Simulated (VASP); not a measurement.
**BP (distorted rocksalt), PBEsol single-point calculation: the unnamed code's output and VASP's**

```yaml
crystal:
  lattice:
    - [-0.03900, 2.11210, 2.15720]
    - [2.12000, -0.04040, 2.15850]
    - [2.09800, 2.09140, -0.01840]
  atoms:
    - { symbol: B, position: [0.99600, 0.06110, 0.05700] }
    - { symbol: P, position: [0.45330, 0.50860, 0.47800] }
```

The unnamed code printed

```
SCF 1 converged in 6 iterations: F = -891.605298 eV  dr2 = 1.07e-9
  greatest PAW one-centre occupation: 0.792 electrons in one spin orbital (limit 2), on the P atom at site 1 (counted from 0), in its partial waves of l = 0
SCF converged after 6 iterations
Free energy (F): -891.605298 eV
Harris-Foulkes:  -891.605298 eV  (|F-HF|=1.56e-9)
Internal energy: -891.604410 eV  (E = F + TS)
E sigma→0 (E₀):  -891.604854 eV
Entropy (-TS):   -0.000888 eV (-0.444 meV/atom)
Fermi energy:    12.042413 eV
--- Per-component energies (eV) ---
  E_band       = 41.825496
  E_kinetic    = 123.587293
  E_local      = -29.936152  (includes V_loc(G=0)·N_el)
  E_nonlocal   = 46.109515
  E_hartree    = 7.060125
  E_xc         = -95.202606
  E_vxc        = -101.706205  (∫ρ·V_xc dr)
  E_paw        = -629.607144  (= ΣΔE_a)
  E_vpaw       = -10.349263  (= ΣTr[D̂ρ^β])
  E_aug_tail   = 0.000000  (compensation charges beyond the density's cutoff)
  E_ewald      = -313.676249
  E_core_change = 0.060807  (= ΣΔE_core)
  E_smearing   = -0.000888  (= −TS)
  E_closure    = -0.000000  (closes the sum)
  Σ components = -891.605298   (vs F -891.605298, Δ=0.00e0)
--- Forces (eV/Å), atoms counted from 1 ---
  atom   1  B     -0.48321020    -0.25671292     0.71465581
  atom   2  P      0.48320926     0.25671566    -0.71466071
  max |Σ_I F_I| component: 4.90e-6 eV/Å
--- Stress (GPa, compression-positive) ---
       22.991060       3.102601       1.254988
        3.102602      18.727794       0.930756
        1.254990       0.930757       4.928477
  P = ⅓ Tr σ = 15.5491 GPa (155.491 kbar)
--- Band table (eV; the first three rows and the last of 260) ---
  k-point 0: bands = ["-5.0674", "11.0585", "12.0091", "13.6349", "16.6283", "18.1832", "18.9090", "19.3553"]
  k-point 1: bands = ["-4.7292", "10.2149", "10.9119", "13.1828", "16.5367", "18.3337", "19.3620", "20.3585"]
  k-point 2: bands = ["-3.7251", "6.8475", "10.6485", "12.5845", "15.8470", "17.8986", "18.3540", "19.4852"]
  k-point 259: bands = ["-0.6796", "2.0170", "10.8950", "11.6270", "13.8583", "14.6471", "16.9331", "19.3991"]
```

The two codes use different PAW datasets and cutoffs. VASP's cell holds 8 valence electrons and the unnamed code's 8. The unnamed code's stress includes a Pulay correction; VASP's doesn't.

Question: What does VASP give for the same cell and level of theory?

Answer: gap between bands v and c on the k mesh -4.07 eV (bands overlap: a metal); least direct gap on the k mesh 0.50 eV; pressure 15.8 GPa; largest force 0.90 eV/Å.

From OUTCAR

```
k-points           NKPTS =    260   k-points in BZ     NKDIM =    260   number of bands    NBANDS=     11

   NELECT =       8.0000    total number of electrons

   dimension x,y,z NGX =    24 NGY =   24 NGZ =   24
   dimension x,y,z NGXF=    48 NGYF=   48 NGZF=   48

  energy-cutoff  :      520.00
  volume of cell :       19.57
      direct lattice vectors                 reciprocal lattice vectors
    -0.039000000  2.112100000  2.157200000    -0.230629974  0.233389099  0.230884626
     2.120000000 -0.040400000  2.158500000     0.232514810 -0.231219865  0.230589447
     2.098000000  2.091400000 -0.018400000     0.237404211  0.237982978 -0.228715504

 k-points in reciprocal lattice and weights: KPOINTS created by Atomic Simulation Env
   0.00000000  0.00000000  0.00000000       0.002
   0.12500000  0.00000000 -0.00000000       0.004
   0.25000000  0.00000000 -0.00000000       0.004
   0.37500000  0.00000000 -0.00000000       0.004
   0.50000000  0.00000000 -0.00000000       0.002
  -0.00000000  0.12500000 -0.00000000       0.004
   0.12500000  0.12500000 -0.00000000       0.004
   0.25000000  0.12500000 -0.00000000       0.004
   ...

 E-fermi :   9.8593

 k-point     1 :       0.0000    0.0000    0.0000
  band No.  band energies     occupation
      1      -7.2556      2.00000
      2       8.8825      2.00000
      3       9.8298      1.62819
      4      11.4509      0.00000
      5      14.4505      0.00000
      6      16.0382      0.00000
      7      16.7783      0.00000
      8      17.2046      0.00000
      9      20.0372      0.00000
     10      20.2364      0.00000
     11      22.6708      0.00000

 k-point     2 :       0.1250    0.0000   -0.0000
  band No.  band energies     occupation
      1      -6.9265      2.00000
      2       7.4164      2.00000
      3       9.4590      2.00000
      4      10.9758      0.00000
      5      14.3788      0.00000
      6      16.1543      0.00000
      7      16.9190      0.00000
      8      18.3257      0.00000
      9      19.0040      0.00000
     10      19.5146      0.00000
     11      21.8110      0.00000

 k-point     3 :       0.2500    0.0000   -0.0000
  band No.  band energies     occupation
      1      -5.9488      2.00000
      2       4.2569      2.00000
      3       9.0081      2.00000
      4      10.4349      0.00000
      5      13.8445      0.00000
      6      15.2535      0.00000
      7      16.7724      0.00000
      8      17.7073      0.00000
      9      19.8370      0.00000
     10      20.8259      0.00000
     11      22.9771      0.00000

 k-point     4 :       0.3750    0.0000   -0.0000
  band No.  band energies     occupation
      1      -4.3748      2.00000
      2       1.0838      2.00000
      3       8.7360      2.00000
      4      10.1375      0.00000
      5      13.1824      0.00000
      6      14.0486      0.00000
      7      16.1868      0.00000
      8      16.9195      0.00000
      9      22.5867      0.00000
     10      23.1518      0.00000
     11      25.6114      0.00000

 k-point     5 :       0.5000    0.0000   -0.0000
  band No.  band energies     occupation
      1      -2.8757      2.00000
      2      -0.9777      2.00000
      3       8.6583      2.00000
      4      10.0556      0.00011
      5      12.8923      0.00000
      6      13.5827      0.00000
      7      15.8908      0.00000
      8      16.7197      0.00000
      9      24.2358      0.00000
     10      25.1941      0.00000
     11      27.8242      0.00000

 k-point     6 :      -0.0000    0.1250   -0.0000
  band No.  band energies     occupation
      1      -6.9272      2.00000
      2       7.4281      2.00000
      3       9.4161      2.00000
      4      11.0071      0.00000
      5      14.3781      0.00000
      6      16.1105      0.00000
      7      17.0382      0.00000
      8      18.2258      0.00000
      9      18.9819      0.00000
     10      19.5728      0.00000
     11      21.8257      0.00000

 k-point     7 :       0.1250    0.1250   -0.0000
  band No.  band energies     occupation
      1      -6.8192      2.00000
      2       7.9903      2.00000
      3       8.9050      2.00000
      4      10.2630      0.00000
      5      13.7211      0.00000
      6      14.7353      0.00000
      7      18.0101      0.00000
      8      18.1189      0.00000
      9      19.6246      0.00000
     10      20.7334      0.00000
     11      22.5448      0.00000

 k-point     8 :       0.2500    0.1250   -0.0000
  band No.  band energies     occupation
      1      -6.0587      2.00000
      2       5.5851      2.00000
      3       8.3189      2.00000
      4       9.9095      0.15040
      5      12.0414      0.00000
      6      14.9195      0.00000
      7      17.9162      0.00000
      8      18.7881      0.00000
      9      20.0237      0.00000
     10      21.4800      0.00000
     11      23.7964      0.00000

 ...

  Total        2.8340750      2.3136163      0.6242300      0.3749556      0.1121891      0.1524773
  in kB      232.0171231    189.4087483     51.1038126     30.6964753      9.1845799     12.4828532
  external PRESSURE =     157.5098947 kB  Pullay stress =       0.0000000 kB

 POSITION                                       TOTAL-FORCE (eV/Angst)
 -----------------------------------------------------------------------------------
      0.21027      2.22039      2.27941        -0.489305     -0.262024      0.710526
      2.06340      1.93656      2.06688         0.489305      0.262024     -0.710526
 -----------------------------------------------------------------------------------
    total drift:                               -0.000007      0.000007      0.000048

  FREE ENERGIE OF THE ION-ELECTRON SYSTEM (eV)
  ---------------------------------------------------
  free  energy   TOTEN  =       -11.6867966883 eV

  energy  without entropy=      -11.6859159670  energy(sigma->0) =      -11.68635633
```

The PBEsol single point behind this (2 atoms in its input) took 30 s of wall time on one MPI rank of Intel Xeon Platinum 8488C. Command: `mpirun -np 1 vasp_std`. The host was shared, so the time is rough.
